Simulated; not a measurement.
**ZrSe2: band gap under strain**

Aim: follow the gap of ZrSe2 in the CdI2-type structure through these states: -3.1 % strain along x alone; -5.3 % equal strain in all directions. The table at the end shows which levels were run.

Code: an electronic-structure code. PAW datasets, plane waves. Calculated at 0 K for a non-magnetic cell.

## 1. The structure to begin with

The unstrained cell was relaxed with r2SCAN+rVV10; in each strained cell the atoms were relaxed again with r2SCAN+rVV10. Names of k-points are those of the unstrained zone, where strain can split equivalent points. First state: -3.1 % strain along x alone.

The symmetry is C2/m (No. 12, monoclinic); conventional cell a = 6.561 Å, b = 3.672 Å, c = 6.180 Å, β = 90.0°, 24.82 Å³ an atom. Zr has 6 Se at 2.67–2.69 Å; Se has 3 Zr at 2.67–2.69 Å.

Coordinates:

Space group C2/m (No. 12). a = 6.561 Å, b = 3.672 Å, c = 6.180 Å, α = 90.00°, β = 90.00°, γ = 90.00°
```tsv
atom	site	symmetry	x	y	z
Zr	2a	2/m	0.0000	0.0000	0.0000
Se	4i	m	0.3311	0.0000	0.2577
```

## 2. -3.1 % strain along x alone: PBE

File input.yaml:

```yaml
crystal:
  lattice:
    - [3.6721960826, 0.0, 0.0]
    - [-1.8360980413, 3.2806015011, 0.0]
    - [0.0, 0.0, 6.1800627021]
  atoms:
    - { symbol: Zr, position: [0.0, 0.0, 0.0] }
    - { symbol: Se, position: [0.331060885, 0.66212177, 0.2577045116] }
    - { symbol: Se, position: [0.668939115, 0.33787823, 0.7422954884] }
kpoints:
  mp_grid: { grid: [12, 12, 4] }
  band_path:
    path:
      - [0.0, 0.0, 0.0]
      - [0.5, 0.0, 0.0]
      - [0.3333333333, 0.3333333333, 0.0]
      - [0.0, 0.0, 0.5]
      - [0.5, 0.0, 0.5]
      - [0.3333333333, 0.3333333333, 0.5]
      - [0.05, 0.0, 0.0]
    npoints: 1
hamiltonian:
  xc: pbe
scf:
  occupations: { method: fermi_dirac, width: 0.02 }
  n_extra_bands: 4
output:
  forces: true
  stress: true
  eigenvalues: true
```

Further steps of the session: -3.1 % strain along x alone: r2SCAN; -3.1 % strain along x alone: HSE06; -5.3 % equal strain in all directions: PBE; -5.3 % equal strain in all directions: r2SCAN; -5.3 % equal strain in all directions: HSE06.

**Question.** What will these runs give?

**Answer**, as computed:

Least gap in eV (negative: overlap):

```
                                state    PBE  r2SCAN  HSE06
          -3.1 % strain along x alone  -0.02    0.28   0.58
-5.3 % equal strain in all directions  -0.48   -0.22  -0.03
```

In words: Under -3.1 % strain along x alone PBE gives no gap, or under 0.02 eV, while HSE06 has one.

Wall time of the runs with 3 atoms in the input: PBE single point (2 runs), 1.9 to 4.8 s each; r2SCAN single point (2 runs), 4.9 to 11 s each; HSE06 single point (2 runs), 59 to 94 s each. They ran on 4 threads (processor not recorded). Each time covers all that its run computed. The program was a development build.
